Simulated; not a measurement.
**BeF2: the cell at several levels of theory**

An exercise on one series of results from a longer session: the logs are not shown, and one member is left open.

Code: an electronic-structure code. PAW datasets, plane waves, zero pressure. Values at 0 K without nuclear motion; spin polarisation is off, and the phase may be a hypothetical one.

### The structure to begin with

This is the cell as the run starts from it, not yet at rest; its lengths are not the crystal's.

Space group Fm-3m (No. 225), cubic; conventional cell a = 3.358 Å, 3.16 Å³ an atom. Be has 8 F at 1.45 Å; F has 4 Be at 1.45 Å.

The structure in full:

Space group Fm-3m (No. 225). a = 3.358 Å, b = 3.358 Å, c = 3.358 Å, α = 90.00°, β = 90.00°, γ = 90.00°
```csv
atom,site,symmetry,x,y,z
Be,4a,m-3m,0.0000,0.0000,0.0000
F,8c,-43m,0.2500,0.7500,0.7500
```

The first run:

input.yaml

```yaml
crystal:
  lattice:
    - [0.0, 1.6790811605, 1.6790811605]
    - [1.6790811605, 0.0, 1.6790811605]
    - [1.6790811605, 1.6790811605, 0.0]
  atoms:
    - { symbol: Be, position: [0.0, 0.0, 0.0] }
    - { symbol: F, position: [0.25, 0.25, 0.25] }
    - { symbol: F, position: [0.75, 0.75, 0.75] }
kpoints:
  mp_grid: { grid: [12, 12, 12] }
hamiltonian:
  xc: pbe
scf:
  occupations: { method: fermi_dirac, width: 0.02 }
relax:
  f_tol: 0.005
  cell: {}
```

Launch:

```sh
> dft run input.yaml --threads 2 --pin off --max-ram 2211MiB --backend cpu --events-out ev --progress --plain --runs-dir out
```

Among the steps run: Relaxing with PBE; Relaxing with r2SCAN; Relaxation with PBEsol; Relaxing with LDA; Relaxation with HSE06.

One table of the session follows, with a row left open; its other results are not shown here.

It belongs to the step «The cells side by side». 

| level | a (Å) | volume (Å³/atom) |
| --- | --- | --- |
| PBE | 4.570 | 7.954 |
| r2SCAN | 4.522 | 7.705 |
| PBEsol | 4.521 | 7.701 |
| LDA | 4.463 | 7.410 |
| HSE06 | ? | ? |

**Question.** Estimate the row for HSE06.

**Answer.** a (Å): 4.516; volume (Å³/atom): 7.674. In the column «a (Å)» it lies between LDA (4.463) and PBEsol (4.521).

LDA gives the smallest cell and PBE the largest; they differ by 7.3 % in volume, a mean of 2.4 % in length. The meshes differ: PBE 12×12×12, r2SCAN 8×8×8, PBEsol 8×8×8, LDA 8×8×8, HSE06 6×6×6.

Wall time of the runs with 3 atoms in the input: PBEsol relaxation, 2.7 s; LDA relaxation, 2.8 s; r2SCAN relaxation, 5.3 s; PBE relaxation, 11 s; HSE06 relaxation, 21 s. They ran on 2 threads of Arm Neoverse V1. The times give a sense of scale, and aren't a controlled comparison. The hosts were shared, so the times are rough. The program was a development build.
